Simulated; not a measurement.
All numbers below come from DFT PBE, scalar-relativistic, plane waves, PAW. Cutoff 420 eV, Γ-centred meshes of about 0.25 Å⁻¹ or finer for metals and 0.3 Å⁻¹ for insulators (2π included), Gaussian smearing. No spin polarisation.

Temperature and zero-point effects are left out.

Compare these two cells of Ti3SiPd, each relaxed at this level.

A.

```
Ti Si Pd
1.0
     4.50181    0.00000    0.00000
     0.00000    4.50181    0.00000
     0.00000    0.00000    4.91453
Ti Si Pd
3 1 1
Cartesian
  2.2509 0.0000 1.8604
  0.0000 2.2509 1.8604
  2.2509 2.2509 3.5284
  2.2509 2.2509 1.0288
  0.0000 0.0000 3.4712
```

B.

```
Ti Si Pd
1.0
     4.76513   -4.87723    0.00000
     4.76513    4.87723    0.00000
     0.00000    0.00000    3.48496
Ti Si Pd
6 2 2
Direct
  0.16200 0.83800 0.50000
  0.83800 0.16200 0.50000
  0.32220 0.32220 0.50000
  0.67780 0.67780 0.50000
  0.00000 0.50000 0.00000
  0.50000 0.00000 0.00000
  0.12784 0.12784 0.00000
  0.87216 0.87216 0.00000
  0.36655 0.63345 0.00000
  0.63345 0.36655 0.00000
```

Problem. Which form is favoured at zero pressure, and by what margin per atom?

Solution. B is lower, by 0.68 eV/atom. A has space group P4mm (No. 99), 19.9 Å³/atom and no gap on its mesh; B has space group Cmmm (No. 65), 16.2 Å³/atom and no gap. Counting Pd or Ti atoms around Si (for each partner element, those within 1.25 times its shortest distance or 1.15 times the sum of covalent radii, where it is the nearest in units of that sum or under 1.3), A has Si 6 and B has Si 8. B holds Si–Si pairs (shortest 2.44 Å); in A the shortest Si–Si distance is 4.50 Å. The denser one is the lower, and pressure would at first widen the difference. In A, around Ti on a site of symmetry 2mm lie 2 Si at 2.40 Å, 2 Pd at 2.77 Å, 2 Ti at 2.80 Å and 4 Ti at 3.18 Å; Si is surrounded by 6 Ti at 2.40–2.50 Å; Pd is surrounded by 4 Ti at 2.77 Å and 4 Ti at 3.18 Å; 1 more site not described. In B, Ti on a site of symmetry m2m is surrounded by 2 Pd at 2.65 Å, 4 Si at 2.65 Å, 5 Ti at 3.07–3.16 Å and 4 Ti at 3.45–3.48 Å; Si has 1 Si at 2.44 Å and 8 Ti at 2.54–2.70 Å; Pd is surrounded by 1 Pd at 2.60 Å and 8 Ti at 2.64–2.76 Å; 2 more sites not described. Both come from trial cells of a structure search.

Trial moments fell under 0.15 μB along the way in P4mm and Cmmm; another start might hold them. With atoms moved at random, B came back. A had no clear such test and can be a saddle point.

Wall-clock times with 5 to 10 atoms in the input, where recorded: PBE single point (2 runs), 1.7 to 4.4 min each; PBE cell relaxation (2 runs), 3.5 to 13 min each. They ran on one thread of AMD EPYC (Zen 3). Launch command: `dft run input.yaml --threads 1 --pin off --max-ram 2560MiB --backend cpu --events-out ev --progress --plain --runs-dir out`. This isn't a like-for-like benchmark. The hosts were shared with other jobs. The program was a development build.
